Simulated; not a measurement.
Method: DFT PBE, scalar-relativistic, plane waves, PAW. All cells share a 420 eV cutoff and Γ-centred k meshes spaced about 0.3 Å⁻¹ or finer (0.25 for metals, 2π included). No spin polarisation.

Relaxed structures of Ti5SiMo, with energies over the first row. Coordination counts Mo or Ti atoms around Si (for each partner element, those within 1.25 times its shortest distance or 1.15 times the sum of covalent radii, where it is the nearest in units of that sum or under 1.3; a plus sign parts groups by distance over the sum of covalent radii).

```tsv
#	form	sites	V (Å³/atom)	coordination	ΔE (meV/atom)
1	P4/mmm	Ti 4i, 1a; Si 1b; Mo 1c	17.3	Si 8+2	0
2	P4/mmm	Ti 4i, 1c; Si 1b; Mo 1a	17.4	Si 8+2	56
```

A further structure, relaxed alike:

```
Ti Si Mo
1.0
     4.22522    0.00000    0.00000
     0.00000    4.22522    0.00000
     0.00000    0.00000    6.63720
Ti Si Mo
5 1 1
Direct
  0.00000 0.50000 0.26678
  0.00000 0.50000 0.73322
  0.50000 0.00000 0.26678
  0.50000 0.00000 0.73322
  0.00000 0.00000 0.00000
  0.50000 0.50000 0.00000
  0.00000 0.00000 0.50000
```

Q: Place it among the others.

A: It falls between rows 1 and 2, 24 meV/atom above row 1, with space group P4/mmm (No. 123) and 16.9 Å³/atom. Counting Mo or Ti atoms around Si, this cell has Si 12 and row 1 has Si 8+2. Ti on a site of symmetry 2mm is surrounded by 2 Mo at 2.62 Å, 2 Si at 2.76 Å, 2 Ti at 2.76 Å and 5 Ti at 2.99–3.10 Å; Ti on a site of symmetry 4/mmm has 8 Ti at 2.76 Å, 4 Si at 2.99 Å and 2 Mo at 3.32 Å; around Si lie 8 Ti at 2.76 Å and 4 Ti at 2.99 Å; around Mo lie 8 Ti at 2.62 Å and 2 Ti at 3.32 Å.

For metals, differences of a few meV/atom aren't resolved. Trial moments fell under 0.15 μB along the way in P4/mmm; another start might hold them. Row 1 has imaginary phonons (to 27i cm⁻¹ on its k mesh, which matters in a metal), so it may be a saddle point. A kick in its own cell came back all the same. With atoms moved at random, row 2 and the further cell came back.

Wall time of the runs, where recorded: PBE single point (3 runs, 7 atoms), 13 to 17 s each on one thread; PBE cell relaxation (3 runs, 7 atoms), 47 to 61 s each on one thread; PBE phonon run, 6.1 min on 3 threads. They ran on Intel Xeon 6975P-C (Granite Rapids). Launch command of the longest: `dft run input.yaml --threads 3 --pin off --max-ram 7680MiB --backend cpu --events-out ev --progress --plain --runs-dir out`. The times give a sense of scale, and aren't a controlled comparison. The hosts were shared, so the times are rough. The program was a development build.
